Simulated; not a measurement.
The elements of this relaxed trial crystal are hidden behind letters.

```
lattice vectors (Å)
   7.0141    0.0000    0.0000
  -3.5070    6.0744    0.0000
   0.0000    0.0000    3.5484
fractional positions
X 0.5000 0.0000 0.0000
X 0.0000 0.5000 0.0000
X 0.5000 0.5000 0.0000
Z 0.0000 0.0000 0.5000
Q 0.3333 0.6667 0.5000
Q 0.6667 0.3333 0.5000
```

Computed with DFT PBE, scalar-relativistic, plane waves, PAW. Cutoff 420 eV, Γ-centred 6×6×10 mesh (6-atom cell), Gaussian smearing of 0.10 eV, no spin polarisation.

| Property | Result |
| --- | --- |
| Space group | P6/mmm (No. 191) |
| Conventional cell | a = 7.014 Å, c = 3.548 Å |
| Volume per atom | 25.20 Å³ |
| Density | 5.81 g/cm³ |
| Formation energy | −0.10 eV/atom |
| Gap on the 6×6×10 mesh of the 6-atom cell | 0 eV (a metal) |

Energies are uncorrected and count from the elements' standard states at the same level.

Question: X is a d-block element of period 5, Z is a p-block element of period 5 and Q is a p-block element of period 3. Which elements are they?

Answer: X = Cd, Z = Te, Q = S, so the formula is Cd3TeS2. Density times volume gives a mean mass of 5.81 × 25.20/1.6605 = 88.2 u per atom, and this set has 88.2 u. Cd has 4 S at 2.69 Å, 6 Cd at 3.51–3.55 Å and 4 Te at 3.93 Å; around Te lie 2 Te at 3.55 Å, 12 Cd at 3.93 Å and 6 S at 4.05 Å; S is surrounded by 6 Cd at 2.69 Å, 2 S at 3.55 Å, 3 S at 4.05 Å and 3 Te at 4.05 Å. Other sets within the hints have nearly the same mass, so mass alone doesn't settle it; this one was computed.

Spin–orbit coupling, which can matter for Te, is left out. Symmetry constrained the relaxation, so the result can be a saddle point. Another cell of Cd3TeS2 relaxed alike, in P-3m1, lies 0.31 eV/atom lower, so this cell isn't the stable form at this level.

Wall-clock times with 6 atoms in the input, where recorded: PBE single point, 9.9 s; PBE cell relaxation (4 runs), 97 s to 7.4 min each. They ran on one thread of AMD EPYC (Zen 3). Launch command: `dft run input.yaml --threads 1 --pin off --max-ram 2560MiB --backend cpu --events-out ev --progress --plain --runs-dir out`. This isn't a like-for-like benchmark. The hosts were shared with other jobs. The program was a development build.
